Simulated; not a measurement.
# K₂In₂Te₃, a cell with a point defect

```
CELL_PARAMETERS angstrom
-4.21785 4.26744 3.77026
4.09764 -4.40896 3.79482
4.15103 4.34213 -3.93342
ATOMIC_POSITIONS crystal
In 0.75550 0.23560 0.50657
In 0.26666 0.76111 0.51095
Te 0.71159 0.15038 0.86479
Te 0.19528 0.33151 0.52552
Te 0.81197 0.68488 0.48245
K 0.28124 0.24943 0.02131
K 0.72673 0.74367 0.00309
```

The numbers come from plane-wave PAW DFT: PBEsol, no spin polarisation, 420 eV, 3×4×3 (shifted by 0, 0.5, 0.5 steps) k points, fermi-dirac occupations (width 0.1 eV). Nothing was relaxed.

Problem. Is there a gap?

Solution. It is a metal on this mesh, though the bands barely overlap, with about 4.6 states/eV a cell as the mean within 0.25 eV of the Fermi level, mostly Te p (51 %), In p (22 %) and In s (21 %).

Problem. What does the stress say?

Solution. The pressure is -0.3 GPa (compression positive), so with the atoms held at these fractions the cell is close to zero pressure; the forces are large, so a full relaxation may end otherwise. The principal stresses -1.4, -0.6, 1.1 GPa differ, so its shape would change too.

Problem. What is the formation energy?

Solution. -0.41 eV an atom against the elements' usual phases (free molecules for gases, crystals otherwise, with no correction for O₂ or N₂), so it is bound against them; other compounds may still compete. Relaxing would lower it.

Problem. Where is the largest force?

Solution. The largest is on Te3: 1.14 eV/Å, components (1.01, 0.31, 0.44). It makes 143° with the line to a nearest neighbour, In2 at 2.73 Å, pointing away from it.

Problem. What do density and ELF say about some of the short contacts?

Solution. In–Te at 2.73 Å: least valence density 0.39 e/Å³ and ELF 0.46 there. Te–K at 3.32 Å: least valence density 0.10 e/Å³ and ELF 0.09 there. K–K at 3.65 Å: least valence density 0.02 e/Å³ and ELF 0.01 there, so no covalent bond. Both are smooth PAW fields, read partly inside the augmentation spheres.

Problem. Give the Bader charges.

Solution. Bader charges in e: K +0.77, In +0.37 to +0.45, Te -0.79. In the mean K gives up most and Te takes most.

Origin: a cell with a point defect, so it need not be a known compound. Caveats: the k mesh is coarse if the cell is a metal.

Timing: the run behind this (7 atoms in its input) took 41 s of wall time on 2 threads (processor not recorded). The program was a development build.
